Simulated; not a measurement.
Computed with DFT PBE, scalar-relativistic, plane waves, PAW. The screen uses 420 eV, coarse Γ-centred meshes (up to 0.6 Å⁻¹ on the start cell), Gaussian smearing of 0.2 eV, tolerances of 0.08 eV/Å and 0.8 GPa and 16 steps at most, with the symmetry of each start kept. No spin polarisation. Energies are free energies per atom, good to about 0.1 eV/atom between metallic cells, end volumes are rough, and groups of ends are read at 0.1 Å.

Two trial cells of Ba3InBP2, not yet relaxed:

Cell 1.

```
Ba In B P
1.0
     3.22445    1.86164    5.16308
    -3.22445    1.86164    5.16308
     0.00000   -3.72327    5.16308
Ba In B P
3 1 1 2
Direct
  0.50000 0.50000 0.00000
  0.00000 0.50000 0.50000
  0.50000 0.00000 0.50000
  0.50000 0.50000 0.50000
  0.00000 0.00000 0.00000
  0.11082 0.11082 0.11082
  0.88918 0.88918 0.88918
```

Cell 2.

```
Ba In B P
1.0
     3.22148    1.85992    5.78353
    -3.22148    1.85992    5.78353
     0.00000   -3.71984    5.78353
Ba In B P
3 1 1 2
Cartesian
  -2.7340 0.0000 8.6753
  1.3670 -2.3677 8.6753
  1.3670 2.3677 8.6753
  0.0000 0.0000 0.0000
  0.0000 0.0000 8.6753
  0.0000 0.0000 11.1985
  0.0000 0.0000 6.1521
```

Question: Which is lower as given, and which after relaxing?

Answer: As given, cell 1 is lower by 0.41 eV/atom. Relaxed, cell 2 is lower by 0.18 eV/atom, so the order turns round. Cell 1 goes from R-3m at 26.6 Å³/atom to R-3m at 38.9 Å³/atom and gains 0.41 eV/atom. Cell 2 goes from R32 at 29.7 Å³/atom to R32 at 35.7 Å³/atom and gains 0.99 eV/atom. The closest pair in cell 1 goes from B–P at 1.72 Å to B–P at 1.80 Å. The closest pair in cell 2 goes from B–P at 2.52 Å to B–P at 1.78 Å. At the end: counting B, Ba or In atoms around P (for each partner element, those within 1.25 times its shortest distance or 1.15 times the sum of covalent radii, where it is the nearest in units of that sum or under 1.3; a plus sign parts groups by distance over the sum of covalent radii), cell 1 has P 4 and cell 2 has P 1+6.

Timing: of two of the runs behind this (PBE cell relaxation; inputs of 7 atoms), the shorter needed 43 s of wall time and the longer 68 s, on one thread of Intel Xeon 6975P-C (Granite Rapids). Launch command: `dft run input.yaml --threads 1 --pin off --max-ram 2560MiB --backend cpu --events-out ev --progress --plain --runs-dir out`. The hosts were shared, so the times are rough. The program was a development build.
